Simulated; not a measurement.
Free-standing sheet of LuBi, relaxed with PBE+D3(BJ):

```xyz
2
Lattice="4.9177 0.0000 0.0000 -2.4589 4.2589 0.0000 0.0000 0.0000 28.0000" Properties=species:S:1:pos:R:3 pbc="T T F"
Lu    0.0000    2.8393   14.3618
Bi    2.4589    1.4196   13.6382
```

All runs: unnamed code, plane waves and PAW. First level: PBE+D3(BJ), scalar-relativistic. Settings: cutoff 420 eV, Γ-centred mesh 6×6×1 on the computed 2-atom cell, Gaussian smearing of 0.02 eV; no spin polarisation. The sheet is isolated along c (Coulomb cut-off).

```
Band gap on the sampled k points                  : 1.14 eV
Least direct gap                                  : 1.66 eV
Ionisation potential from the Kohn-Sham band edge : 3.81 eV (top face), 5.40 eV (bottom face)
Electron affinity from the Kohn-Sham band edge    : 2.68 eV (top face), 4.26 eV (bottom face)
```

(1) What does PBE+D3(BJ) with spin-orbit coupling give at the same atoms (6×6×1 mesh, 420 eV)?

The sheet is a generated trial structure of the honeycomb type, which may not exist.

## Answers

(1) Band gap on the sampled k points 0.83 eV; least direct gap 1.31 eV; ionisation potential from the Kohn-Sham band edge 3.57 eV (top face), 5.05 eV (bottom face); electron affinity from the Kohn-Sham band edge 2.75 eV (top face), 4.22 eV (bottom face).

Spin-orbit coupling narrows the gap by 0.31 eV: against the vacuum the valence top moves by +0.24 eV and the conduction bottom by -0.07 eV.

Wall times with 2 atoms in the input: PBE+D3(BJ) single point, 40 s; PBE+D3(BJ) single point with spin-orbit coupling, 2.5 min. They ran on 2 threads of Arm Neoverse V1. Launch command: `dft run input.yaml --threads 2 --pin off --max-ram 5632MiB --backend cpu --events-out ev --progress --plain --runs-dir out`. The times give a sense of scale, and aren't a controlled comparison. The hosts were shared, and the program was a development build.
